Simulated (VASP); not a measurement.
# SOF₂: screened Coulomb integrals of an active space by constrained RPA

SOF₂, molecule in box, 4 atoms in the cell. PBE, constrained RPA for the effective Coulomb interaction; PAW potentials O_GW, S_GW, F_GW (PBE set).

Target states: HOMO-1 to LUMO+1; Empty bands asked for: 150; Cutoff of the response function (eV): 100.

## Input

INCAR.step1:
```
ENCUT = 420 ; PREC = Accurate
ISMEAR = -1 ; SIGMA = 0.02
LASPH = True ; EDIFF = 1E-7
GGA = PE ; ALGO = Normal
NELM = 150 ; LWAVE = True
LCHARG = False
```

INCAR.step2, as INCAR.step1 but for:
```
- ALGO = Normal
- NELM = 150
+ ALGO = Exact
+ NELM = 1
+ NBANDS = 163
+ LOPTICS = True
```

INCAR.step3:
```
SYSTEM = SOF2
ALGO     = CRPA           ! electronic algorithm
ENCUT    = 420            ! plane-wave cutoff, eV
ENCUTGW  = 100            ! cutoff of the response function
GGA      = PE             ! functional
ISMEAR   = -1             ! smearing method
LASPH    = .True.         ! aspherical terms in the spheres
LCHARG   = .False.        ! write CHGCAR
LOCALIZED_BASIS= BLOCH        
LWAVE    = .False.        ! write WAVECAR
NBANDS   = 164            ! bands
NCRPA_BANDS= 12 13 14 15  
NTARGET_STATES= 12 13 14 15  
PREC     = Accurate       ! precision mode
PRECFOCK = Fast         
SIGMA    = 0.02           ! smearing width, eV
```

KPOINTS:
```
k-points
0
Gamma
  1 1 1
```

POSCAR:
```
SOF2
1.0
    7.5600000000      0.0000000000      0.0000000000
    0.0000000000      6.7500000000      0.0000000000
    0.0000000000      0.0000000000      7.7800000000
O S F
1 1 2
Direct
    0.6360317500      0.4832296300      0.3534126000
    0.4926851900      0.4102222200      0.4526542500
    0.3639682500      0.5925037100      0.4842866300
    0.5581084800      0.4074962900      0.6465874000
```

Commands (each step's output is kept before the next begins):
```
cat potpaw_PBE.64/O_GW/POTCAR potpaw_PBE.64/S_GW/POTCAR potpaw_PBE.64/F_GW/POTCAR > POTCAR
cp INCAR.step1 INCAR
mpirun -np 4 vasp_std > vasp.out
cp INCAR.step2 INCAR
mpirun -np 4 vasp_std > vasp.out
cp INCAR.step3 INCAR
mpirun -np 4 vasp_std > vasp.out
```

## Result

- Screened Coulomb integral, mean over all pairs of target states (eV): 8.38
- Bare Coulomb integral, mean over all pairs (eV): 10.59
- Screened exchange between different states, mean (eV): 0.51
- Bare exchange between different states, mean (eV): 0.89

Target levels:

| Band | Energy (eV) | Occupation |
|---|---|---|
| 12 | -8.39 | 1.00 |
| 13 | -7.20 | 1.00 |
| 14 | -1.28 | 0.00 |
| 15 | -0.14 | 0.00 |

Screened density-density integrals (eV):

| Band | 12 | 13 | 14 | 15 |
|---|---|---|---|---|
| 12 | 10.20 | 8.66 | 8.21 | 7.58 |
| 13 | 8.66 | 9.27 | 8.24 | 8.08 |
| 14 | 8.21 | 8.24 | 8.83 | 7.89 |
| 15 | 7.58 | 8.08 | 7.89 | 8.43 |

Screened exchange integrals (eV):

| Band | 12 | 13 | 14 | 15 |
|---|---|---|---|---|
| 12 | 10.20 | 0.36 | 0.80 | 0.15 |
| 13 | 0.36 | 9.27 | 0.53 | 0.85 |
| 14 | 0.80 | 0.53 | 8.83 | 0.37 |
| 15 | 0.15 | 0.85 | 0.37 | 8.43 |

Bare density-density integrals (eV):

| Band | 12 | 13 | 14 | 15 |
|---|---|---|---|---|
| 12 | 14.04 | 11.57 | 10.02 | 9.09 |
| 13 | 11.57 | 12.06 | 10.27 | 9.96 |
| 14 | 10.02 | 10.27 | 11.16 | 9.86 |
| 15 | 9.09 | 9.96 | 9.86 | 10.55 |

Limits: the cutoff lies under the usual one of these potentials, so the numbers hold a basis-set error; the molecule sits in a small periodic box, whose images bear on all the integrals, and no larger one was tried.

VASP 6.6.1 took 411 s on 4 cores (Intel Xeon 6975P-C (Granite Rapids)), a shared host.
